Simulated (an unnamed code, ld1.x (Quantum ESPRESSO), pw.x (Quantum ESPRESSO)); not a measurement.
**Equation-of-state test of one TM potential (Li (Z = 3))**

ld1.x (Quantum ESPRESSO) 7.5 input, shortened:

```
&input
   title='Li', zed=3., rel=1, dft='PBE', iswitch=3,
   config='[He] 2s1 2p0 3d-2'
 /
 &inputp
   pseudotype=2, tm=.true., lloc=0,
   nlcc=.false.
 /
3
2P  2  1   0.00   0.00  3.74  3.74  0.0
3D  3  2  -2.00  -0.20  3.20  3.20  0.0
2S  1  0   1.00   0.00  2.08  2.08  0.0
 &test
   configts(1)='2s1 2p0'
 /
```

Crystal test: fcc Li in pw.x 7.5, no spin, 13³ k-points, Fermi–Dirac smearing 0.01 Ry, cutoffs 35/140 Ry. The reference is all-electron LAPW (unnamed code) with the same functional, mesh and smearing; V0 and B0 come from Birch–Murnaghan fits to the pressures at five volumes. Errors are pseudo minus all-electron; Δ is the rms difference of the E(V) curves that follow from these fits, minima aligned, over ±6 % about the mean V0. Mesh and smearing are coarse, so the numbers serve the comparison and aren't converged zero-temperature values; the lattice is a test structure that the element need not adopt.

All-electron: a0 = 4.329 Å (V0 = 20.28 Å³/atom), B0 = 13.7 GPa.

Task: How far does the potential miss the all-electron equation of state?

Result: mean pressure error (GPa): -0.76. The pressure does not cross zero within the volumes sampled, so no fit is given. The largest radius (3.74 bohr) exceeds half the bond length (2.90 bohr), so the spheres overlap, which is one possible source of error among others. This is a poor potential for the solid.

| V (Å³/atom) | P all-electron (GPa) | P pseudo (GPa) |
| --- | --- | --- |
| 19.331 | 0.71 | -0.20 |
| 19.839 | 0.31 | -0.52 |
| 20.348 | -0.05 | -0.80 |
| 20.857 | -0.37 | -1.05 |
| 21.365 | -0.66 | -1.27 |

Task: At the middle volume, how do free energy and pressure move when the wave cutoff is lowered (ecutrho kept at four times it)?

Result:

```csv
cutoff (Ry),shift of F (meV/atom),shift of P (GPa)
16,+0.8,-0.02
21,+0.2,+0.00
28,+0.1,+0.00
```

Input at the middle volume:

```
&control
  calculation='scf', prefix='x', pseudo_dir='./', outdir='./tmp', tstress=.true., disk_io='low'
/
&system
  ibrav=0, nat=1, ntyp=1, ecutwfc=35, ecutrho=140, nbnd=7,
  occupations='smearing', smearing='fd', degauss=0.01
/
&electrons
  conv_thr=1e-09, mixing_beta=0.4, electron_maxstep=70
/
ATOMIC_SPECIES
Li 1.0 Li.UPF
CELL_PARAMETERS angstrom
  0.00000000 2.16685863 2.16685863
  2.16685863 0.00000000 2.16685863
  2.16685863 2.16685863 0.00000000
ATOMIC_POSITIONS crystal
Li 0.0000 0.0000 0.0000
K_POINTS automatic
13 13 13 0 0 0
```

```bash
pw.x < Li.scf.in > Li.scf.out
```

Lines of the output:

```
Message from routine setup:
     using ibrav=0 with symmetry is DISCOURAGED, use correct ibrav instead
     lattice parameter (alat)  =       5.7909  a.u.
     unit-cell volume          =     137.3151 (a.u.)^3
     number of electrons       =         1.00
     number of Kohn-Sham states=            7
     kinetic-energy cutoff     =      35.0000  Ry
     charge density cutoff     =     140.0000  Ry
     scf convergence threshold =      1.0E-09
     Exchange-correlation= PBE
     number of k points=    84  Fermi-Dirac smearing, width (Ry)=  0.0100
     iteration #  1     ecut=    35.00 Ry     beta= 0.40
     total energy              =      -0.52353915 Ry
     estimated scf accuracy    <       0.00020699 Ry
     iteration #  2     ecut=    35.00 Ry     beta= 0.40
     total energy              =      -0.52383178 Ry
     estimated scf accuracy    <       0.00007798 Ry
     iteration #  3     ecut=    35.00 Ry     beta= 0.40
     total energy              =      -0.52385885 Ry
     estimated scf accuracy    <       0.00000010 Ry
     iteration #  4     ecut=    35.00 Ry     beta= 0.40
     total energy              =      -0.52386004 Ry
     estimated scf accuracy    <       0.00000018 Ry
     iteration #  5     ecut=    35.00 Ry     beta= 0.40
     the Fermi energy is     0.4231 ev
!    total energy              =      -0.52386018 Ry
     estimated scf accuracy    <          1.5E-10 Ry
     smearing contrib. (-TS)   =      -0.00231271 Ry
     The total energy is F=E-TS. E is the sum of the following terms:
     one-electron contribution =       0.39747426 Ry
     hartree contribution      =       0.00109419 Ry
     xc contribution           =      -0.36027212 Ry
     ewald contribution        =      -0.55984381 Ry
     convergence has been achieved in   5 iterations
          total   stress  (Ry/bohr**3)                   (kbar)     P=       -7.96
```

The run at the middle volume (84 k-points, 5 iterations) took about 2.4 s on one core of a shared host (Intel(R) Xeon(R) 6975P-C, 192 threads, 378 GiB, load 76).
